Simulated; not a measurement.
An input (plane waves, PAW) for PaO (rocksalt structure) that has something wrong with it:

```yaml
crystal:
  lattice:
    - [0.0, 2.5204810767, 2.5204810767]
    - [2.5204810767, 0.0, 2.5204810767]
    - [2.5204810767, 2.5204810767, 0.0]
  atoms:
    - { symbol: Pa, position: [0.5, 0.5, 0.5], spin: 2.0, spin_axis: [0.0, 0.0, 1.0] }
    - { symbol: O, position: [0.0, 0.0, 0.0] }
basis:
  ecutwfc: 420
  ecutrho_ratio: 4
kpoints:
  mp_grid: { grid: [10, 10, 10] }
hamiltonian:
  xc: pbe
  hubbard: { sites: [{ species: Pa, l: g, u_eff: 30.0 }] }
scf:
  occupations: { method: gaussian, width: 0.05 }
  max_iter: 75
output:
  forces: true
  stress: true
magnetization:
  noncollinear: true
  spin_orbit: true
```

Launched as:
```sh
dft run input.yaml --threads 4 --pin off --max-ram 6144MiB --backend cpu --events-out ev --progress --plain --runs-dir out
```

Task: What is wrong with it?

Result: A U on a shell that isn't there. Against the sound input: hamiltonian.hubbard: {"sites": [{"species": "Pa", "l": "f", "u_eff": 3.0}]} → {"sites": [{"species": "Pa", "l": "g", "u_eff": 30.0}]} (the cap on iterations is only a precaution).

What the program printed:

```
Error: YAML parse error: error: line 16 column 12: hamiltonian.hubbard: unknown variant `g`, expected one of `s`, `p`, `d`, `f`
  --> <input>:16:12
   |
```

The input was refused before any iteration.  The run before the change (PBE+U (U_eff = 3 eV on Pa 5f) with spin–orbit coupling, 420 eV, 10×10×10 mesh) gave:

```tsv
run	P (GPa)	gap on the mesh (eV)	cell moment (μB)	largest force component (eV/Å)
sound	0.0	metal	0.16	0.000
```

The two runs also differ in their start: the sound one had the moments 0.11, 0.00 μB typed, and went on from the state of an earlier run.

The start was a prototype's sites filled with these elements; the Crystallography Open Database holds the compound in this structure.

Of that run: A U this large suits oxides and halides; in a less ionic compound it may overlocalise the f shell and swell the cell.

On the Pa 5f shell the spin moment is 0.12 μB and the orbital moment 0.37 μB, parallel to it, 0.49 μB net (projected on atomic orbitals, along the moments' axis).
